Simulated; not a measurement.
## NaFeO2-type KBiTe2

The computed numbers are results of PBEsol, scalar-relativistic (no spin polarisation) in a plane-wave PAW code at 420 eV, Γ-centred 8×8×8 mesh, 0.05 eV Gaussian smearing. The datasets are the program's generated set soft_2.

```
K Bi Te
1.0
     2.25340    1.30100    8.18930
    -2.25340    1.30100    8.18930
     0.00000   -2.60200    8.18930
K Bi Te
1 1 2
Direct
  0.50000 0.50000 0.50000
  0.00000 0.00000 0.00000
  0.26213 0.26213 0.26213
  0.73787 0.73787 0.73787
```

The structure was built from a prototype; whether the compound forms in it isn't claimed.

Cell and atoms are those of this level's equilibrium.

The cell has space group R-3m (read at 0.01 Å). In it the stress is 0.00, 0.00, 0.00, 0.00, 0.00, 0.00 GPa and the largest force component 0.000 eV/Å. Each change below starts from this cell, without further relaxation. Stress is in GPa, positive in compression, in the order xx, yy, zz, yz, xz, xy; energies are counted from the cell above.

**Question.** One atom was moved along a Cartesian axis, and these forces appeared. Which atom, and about how far?
```tsv
atom	Fx (eV/Å)	Fy	Fz
K1	0.000	0.000	-0.219
Bi2	0.000	0.000	0.111
Te3	0.000	0.000	0.065
Te4	0.000	0.000	0.043
```

**Answer.** Atom 1 (K) is moved by 0.12 Å along z; the energy changes by 13.1 meV per cell.

**Question.** A single strain component, atoms carried along, gave the stress -0.63, -0.16, -0.27, -0.18, 0.00, 0.00. Which component, and about how large?

**Answer.** An engineering strain of 1 % in xx; the energy changes by 2.9 meV per cell.

These numbers lack spin–orbit coupling.

Timing: 3 timed runs behind this (PBEsol single point; inputs of 4 atoms) took 9.5 to 30 s of wall time each, on 4 threads (processor not recorded). The program was a development build.
